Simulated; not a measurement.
The system is TiAs.

```xyz
2
Lattice="3.5863 0.0000 0.0000 0.0000 3.5863 0.0000 0.0000 0.0000 2.8093" Properties=species:S:1:pos:R:3 pbc="T T T"
Ti    0.0000    0.0000    0.0000
As    1.7932    1.7932    0.0000
```

The cell was built by a generator and needn't be a form met in nature.

Base run:

```yaml
Program: an electronic-structure code
Functional: PBEsol
Potentials_or_basis: built-in PAW
Cutoff: "420 eV (not typed: the program's choice for these potentials)"
k_mesh: 6 × 6 × 7
Occupations: fermi-dirac, width 0.05 eV
Spin: spin-orbit coupling, no magnetisation
```

Its results: band gap on the k mesh none (metal or under the smearing width); pressure 0.2 GPa.

**Question.** The run is repeated on the same cell with these changes: functional from PBEsol to r2SCAN; cutoff from 420 eV (not typed: the program's choice for these potentials) to 500 eV (not typed: the program's choice for these potentials). What comes out?

**Answer.** Band gap on the k mesh none (metal or under the smearing width); pressure 3.7 GPa.

Caveats: the PAW data sets come from PBE, with cores solved anew for the run's functional, which leaves a small shift of forces and pressure.

Wall time of the runs with 2 atoms in the input: PBEsol band structure with spin-orbit coupling, 15 s; r2SCAN band structure with spin-orbit coupling, 35 s. They ran on 2 threads of Arm Neoverse V2. This isn't a like-for-like benchmark. The hosts were shared, so the times are rough. The program was a development build.
